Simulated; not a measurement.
Relaxing antimony (hcp)

Theory: DFT, RPBE, plane waves (420 eV) with PAW, scalar-relativistic. (PAW data from PBE, frozen cores regenerated.)

k-point mesh 11×11×6, Fermi-Dirac smearing 0.1 eV, no spin polarisation. Cell and atoms relax.

Starting structure:

```yaml
crystal:
  lattice:
    - [3.37496, 0.00000, 0.00000]
    - [-1.68748, 2.92280, 0.00000]
    - [0.00000, 0.00000, 5.51131]
  atoms:
    - { symbol: Sb, position: [0.33333, 0.66667, 0.25000] }
    - { symbol: Sb, position: [0.66667, 0.33333, 0.75000] }
```

Question: What cell does the relaxation end in?

Answer: P6_3/mmc with a = 3.392 Å, c = 5.626 Å (c/a = 1.658); 28.04 Å³ per atom against 27.18 at the start (3.1 %).

Question: How much energy does the relaxation gain?

Answer: 5.3 meV per atom.

Cost: the RPBE relaxation behind this (2 atoms in its input) took 9.2 s (wall time) on 2 threads of Arm Neoverse V1. The host was shared, so the time is rough. The program was a development build.
